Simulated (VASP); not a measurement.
# SnS: self-consistent run

SnS, molecule in box, 2 atoms in the cell. PBE; PAW potentials S, Sn_d (PBE set).

The cell is changed on purpose: last atom moved by 0.04 Å along z.

What the run is for: energy.

## Input

INCAR:
```
ALGO     = Normal         # electronic algorithm
EDIFF    = 1E-8           # SCF threshold, eV
EFERMI   = MIDGAP       
ENCUT    = 590            # plane-wave cutoff, eV
GGA      = PE             # functional
GGA_COMPAT= F            
ISIF     = 0              # what is computed and relaxed
ISMEAR   = 0              # smearing method
LASPH    = T              # aspherical terms in the spheres
LCHARG   = F              # write CHGCAR
LREAL    = F              # projectors in reciprocal space
LWAVE    = F              # write WAVECAR
NBANDS   = 30             # bands
NELM     = 120            # most SCF steps
PREC     = Accurate       # precision mode
SIGMA    = 0.03           # smearing width, eV
```

KPOINTS:
```
k-points
0
Gamma
  1 1 1
```

POSCAR:
```
SnS
1.0
    9.0000000000      0.0000000000      0.0000000000
    0.0000000000      9.0000000000      0.0000000000
    0.0000000000      0.0000000000     12.0000000000
S Sn
1 1
Direct
    0.5014444400      0.5023333300      0.4107905800
    0.5014444400      0.5023333300      0.5982094100
```

Commands:
```
cat potpaw_PBE.64/S/POTCAR potpaw_PBE.64/Sn_d/POTCAR > POTCAR
mpirun -np 1 vasp_gam > vasp.out
```

## Result

- Gap on the mesh (eV): 3.021
- Fermi level (eV): -4.236

Levels at the zone centre (eV from the valence top there):

| 1 | 2 | 3 |
|---|---|---|
| 0.000 | 0.000 | 3.021 |

The largest force is 0.381 eV/A.

VASP 6.6.1 took 109 s on 1 core (Intel Xeon Platinum 8488C (Sapphire Rapids)), a shared host.
